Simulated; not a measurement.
This guess for SiGe₅C₆ is about to be relaxed.

```cif
data_structure
_symmetry_space_group_name_H-M 'P3m1'
_symmetry_Int_Tables_number 156
_cell_length_a 3.5398
_cell_length_b 3.5398
_cell_length_c 17.3711
_cell_angle_alpha 90.000
_cell_angle_beta 90.000
_cell_angle_gamma 120.000
_cell_volume 188.50
loop_
_atom_site_label
_atom_site_type_symbol
_atom_site_symmetry_multiplicity
_atom_site_Wyckoff_symbol
_atom_site_fract_x
_atom_site_fract_y
_atom_site_fract_z
_atom_site_occupancy
Si1 Si 1 a 0.00000 0.00000 0.99973 1
Ge1 Ge 1 b 0.33333 0.66667 0.83299 1
Ge2 Ge 1 c 0.66667 0.33333 0.33299 1
Ge3 Ge 1 c 0.66667 0.33333 0.66650 1
Ge4 Ge 1 b 0.33333 0.66667 0.16650 1
Ge5 Ge 1 a 0.00000 0.00000 0.49973 1
C1 C 1 a 0.00000 0.00000 0.87437 1
C2 C 1 a 0.00000 0.00000 0.37437 1
C3 C 1 b 0.33333 0.66667 0.70800 1
C4 C 1 c 0.66667 0.33333 0.20800 1
C5 C 1 c 0.66667 0.33333 0.54152 1
C6 C 1 b 0.33333 0.66667 0.04152 1
```

Computed with an electronic-structure code, DFT PBE, scalar-relativistic, plane waves, PAW. Cutoff 420 eV, Gaussian smearing, Γ-centred meshes. Cell and atoms relax first on a coarse mesh and then on a converged one. In between, the cell is made exact in the group found at 0.06 Å. The steps can't lower the symmetry of their start. No spin polarisation.

A guess keeps its type if space group and coordination stay and the shape of the cell changes little (axis ratios within about 15 %, angles within 6°); the volume may change.

Problem. Does this structure survive the relaxation?

Solution. It keeps its type. The symmetry stays P3m1 (No. 156). The volume per atom shrinks by 24.1 %, from 15.7 to 11.9 Å³. The shortest distance goes from 2.17 Å (Ge–C) to 1.90 Å (Si–C). The ratio c/a of the conventional cell changes by a factor of 1.00. Counting neighbours within 15 % of an atom's shortest distance, the start has C 4, Ge 4, Si 4 and the end C 4, Ge 4, Si 4.

The last run used a 12×12×2 mesh (in the run's order of axes) for its 12-atom cell and Gaussian smearing of 0.02 eV. A structure relaxed within its symmetry needn't be a true minimum.

Wall time of the runs with 12 atoms in the input, where recorded: PBE single point, 7.5 s; PBE cell relaxation (2 runs), 60 s to 2.8 min each. They ran on one thread of Arm Neoverse V1. Launch command: `dft run input.yaml --threads 1 --pin off --max-ram 2560MiB --backend cpu --events-out ev --progress --plain --runs-dir out`. This isn't a like-for-like benchmark. The hosts were shared with other jobs. The program was a development build.
